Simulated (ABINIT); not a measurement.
Wanted: the native input for an ABINIT 10.8.3 (patched build) run.

```
Task                      : single point
Functional                : PBEsol
Potentials or basis       : JTH PAW PBE v2.0
Cutoff                    : 544 eV
k mesh                    : 7 × 7 × 7
Occupations               : gaussian, width 0.05 eV
Spin                      : collinear spin, ferromagnetic start
Starting moments          : [1.0, 0.0] μB
Hubbard terms             : Ce f U = 6 eV
Double counting (usepawu) : 1
Fine-grid cutoff          : 1088.46 eV
Moment constraint         : 1
Constraint weight         : 0.05
```

The system is CeTe.

```xyz
2
Lattice="1.6254 0.9384 5.1862 -1.6254 0.9384 5.1862 0.0000 -1.8769 5.1862" Properties=species:S:1:pos:R:3 pbc="T T T"
Ce    0.0000    0.0000    7.7792
Te    0.0000    0.0000    0.0000
```

The cell comes from a database or a generator and needn't be the stable form of this composition.

The input as run:

run.abi

```
pp_dirpath "./"
pseudos "Ce.GGA_PBE-JTH.xml, Te.GGA_PBE-JTH.xml"

acell 3*1.0 Angstrom
rprim
     1.6254355300     0.9384456400     5.1861606600
    -1.6254355300     0.9384456400     5.1861606600
     0.0000000000    -1.8768912900     5.1861606600
ntypat 2
znucl 58 52
natom 2
typat 1 2
xred
     0.5000000000     0.5000000000     0.5000000000
     0.0000000000     0.0000000000     0.0000000000

ecut 20.0
pawecutdg 40.0
pawxcdev 0

kptopt 1
ngkpt 7 7 7
nshiftk 1
shiftk 0.0 0.0 0.0

ixc -116133

nband 17
occopt 7
tsmear 0.05 eV

nsppol 2
spinat
     0.0000000000     0.0000000000     1.0000000000
     0.0000000000     0.0000000000     0.0000000000
magconon 1
magcon_lambda 0.05

usepawu 1
lpawu 3 -1
upawu 6.0 0.0 eV
jpawu 0.0 0.0 eV

nstep 100
tolvrs 1.0e-9

iomode 3
prtwf 0
prtden 0
prteig 0
prtebands 0
```

Potentials or basis: JTH PAW PBE v2.0.

The run is started by

```sh
$ abinit run.abi > log 2>&1
```

Results of the run:

The band gap on the k mesh is none (metal or under the smearing width) and the net moment is 2.80 μB per cell. The site moments are Ce +2.03; Te -0.07 μB. The valence electrons inside the program's atomic spheres are Ce 9.34; Te 3.21.

Caveat: the printed total is off under the moment penalty; Libxc's GGAs can fail where the two spin gradients oppose each other; moments held by a penalty levels and stress carry it; the magnetic or orbital state may not be the lowest; spin-orbit coupling is left out, which moves the levels of the heavy elements.

It took 16 min on 1 thread of Arm Neoverse N1 (shared host), peak memory 0.31 GiB.
